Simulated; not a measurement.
NaTaSe2 (P6_3/mmc) at 2 levels of theory

One geometry, relaxed with PBE; plane waves with PAW potentials, scalar-relativistic. No spin polarisation. Gaps are the least over mesh and band path; pressure is positive in compression.

```cif
data_structure
_symmetry_space_group_name_H-M 'P6_3/mmc'
_symmetry_Int_Tables_number 194
_cell_length_a 3.5513
_cell_length_b 3.5513
_cell_length_c 15.0714
_cell_angle_alpha 90.000
_cell_angle_beta 90.000
_cell_angle_gamma 120.000
_cell_volume 164.61
loop_
_atom_site_label
_atom_site_type_symbol
_atom_site_symmetry_multiplicity
_atom_site_Wyckoff_symbol
_atom_site_fract_x
_atom_site_fract_y
_atom_site_fract_z
_atom_site_occupancy
Na1 Na 2 a 0.00000 0.00000 0.00000 1
Ta1 Ta 2 b 0.00000 0.00000 0.25000 1
Se1 Se 4 f 0.33333 0.66667 0.14061 1
```

```tsv
level	cutoff (eV)	k mesh	gap (eV)	pressure (GPa)
PBE	420	12×12×4	0.45	0.0
```

What comes out on the same cell with r2SCAN?

```
 level  cutoff (eV)   k mesh  gap (eV)  pressure (GPa)
r2SCAN          500  12×12×4      0.66            -1.5
```

Spin-orbit coupling matters for the bands of heavy elements and is left out.

It was reached by relaxing an invented guess, and it needn't be the stable form of this composition.

Wall-clock times with 8 atoms in the input, where recorded: PBE cell relaxation, 19 s; PBE single point, 57 s; r2SCAN single point, 74 s. They ran on 4 threads of Intel Xeon Platinum 8259CL (Skylake/Cascade Lake). This isn't a like-for-like benchmark. The hosts were shared with other jobs. The program was a development build.
